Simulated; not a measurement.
**Band table of BAs (zincblende type)**

```yaml
crystal:
  lattice:
    - [0.00000, 2.39186, 2.39186]
    - [2.39186, 0.00000, 2.39186]
    - [2.39186, 2.39186, 0.00000]
  atoms:
    - { symbol: B, position: [0.00000, 0.00000, 0.00000] }
    - { symbol: As, position: [0.25000, 0.25000, 0.25000] }
```

The cell comes from a relaxation on PAW files under the same functional, begun from a prototype that needn't be the stable phase.

Level of theory: DFT with r²SCAN, scalar-relativistic, in the program; a Γ-centred 15×15×15 k mesh, Fermi–Dirac smearing of 0.05 eV, no spin polarisation. LAPW: all electrons, basis error target 1 meV/atom.

Path points, in fractions of the reciprocal vectors: Γ (0.000, 0.000, 0.000), X (-0.500, -0.500, 0.000), U (-0.375, -0.375, 0.250), K (-0.375, 0.000, 0.375), L (0.000, 0.000, 0.500), W (-0.500, -0.250, 0.250). The distance column jumps between branches of the path. Levels in eV from the valence-band top; bands 11 to 16, counted from the lowest band of the run. The gap is 1.37 eV, the pressure 0.06 GPa.

```
# k(1/Å) point b11 b12 b13 b14 b15 b16
0.000 Γ -16.12 0.00 0.00 0.00 3.44 3.44
0.188 - -16.00 -0.58 -0.51 -0.51 3.17 4.08
0.375 - -15.65 -1.90 -1.48 -1.48 2.64 5.44
0.563 - -15.08 -3.49 -2.43 -2.43 2.09 5.51
0.751 - -14.29 -5.17 -3.22 -3.22 1.66 4.24
0.938 - -13.32 -6.82 -3.81 -3.81 1.41 3.08
1.126 - -12.29 -8.28 -4.17 -4.17 1.40 2.21
1.313 X -11.68 -9.04 -4.29 -4.29 1.62 1.70
1.380 - -11.68 -9.03 -4.38 -4.28 1.66 1.80
1.446 - -11.67 -9.00 -4.62 -4.24 1.71 2.17
1.512 - -11.65 -8.96 -4.95 -4.18 1.77 2.73
1.579 - -11.64 -8.90 -5.32 -4.09 1.86 3.43
1.645 - -11.65 -8.83 -5.67 -3.97 1.98 4.22
1.711 - -11.67 -8.74 -5.97 -3.83 2.12 5.08
1.778 U -11.74 -8.65 -6.19 -3.67 2.28 5.97
2.582 K -11.74 -8.65 -6.19 -3.67 2.28 5.97
2.781 - -12.25 -8.20 -6.26 -3.07 2.89 8.13
2.980 - -13.15 -7.37 -5.62 -2.34 3.59 6.88
3.179 - -14.12 -6.14 -4.58 -1.57 4.16 5.68
3.378 - -14.96 -4.60 -3.29 -0.88 4.30 4.71
3.577 - -15.60 -2.83 -1.89 -0.37 4.01 4.07
3.776 - -15.99 -1.02 -0.60 -0.09 3.58 3.69
3.975 Γ -16.12 0.00 0.00 0.00 3.44 3.44
4.138 - -16.03 -0.84 -0.18 -0.18 3.63 3.67
4.300 - -15.77 -2.51 -0.58 -0.58 3.62 4.19
4.463 - -15.34 -4.30 -1.02 -1.02 3.43 4.72
4.625 - -14.77 -6.02 -1.40 -1.40 3.23 5.03
4.788 - -14.08 -7.54 -1.69 -1.69 3.07 5.11
4.950 - -13.43 -8.72 -1.87 -1.87 2.97 5.08
5.113 L -13.11 -9.21 -1.93 -1.93 2.94 5.06
5.245 - -13.06 -9.16 -2.34 -2.05 3.26 4.97
5.378 - -12.90 -9.03 -3.27 -2.38 3.80 4.84
5.511 - -12.65 -8.83 -4.29 -2.91 4.18 4.92
5.643 - -12.33 -8.61 -5.21 -3.57 4.48 5.24
5.776 - -11.97 -8.48 -5.80 -4.28 4.86 5.74
5.909 - -11.65 -8.52 -5.92 -4.96 5.34 6.31
6.042 W -11.52 -8.58 -5.71 -5.41 5.70 6.44
6.135 - -11.53 -8.61 -5.64 -5.36 5.21 5.66
6.229 - -11.55 -8.69 -5.46 -5.23 4.37 4.65
6.323 - -11.58 -8.79 -5.19 -5.03 3.52 3.73
6.417 - -11.62 -8.89 -4.88 -4.78 2.77 2.92
6.511 - -11.65 -8.97 -4.59 -4.54 2.16 2.27
6.604 - -11.67 -9.02 -4.37 -4.36 1.76 1.85
6.698 X -11.68 -9.04 -4.29 -4.29 1.62 1.70
```

Time and hardware: the run behind this (2 atoms in its input) took 39 s (wall time) on one thread of Arm Neoverse V1, with a peak memory of 0.39 GiB. The command was `dft run input.yaml --threads 1 --pin off --max-ram 2048MiB --backend cpu --events-out ev --progress --plain --runs-dir out`. The host was shared, so the time is rough. The program was a development build.
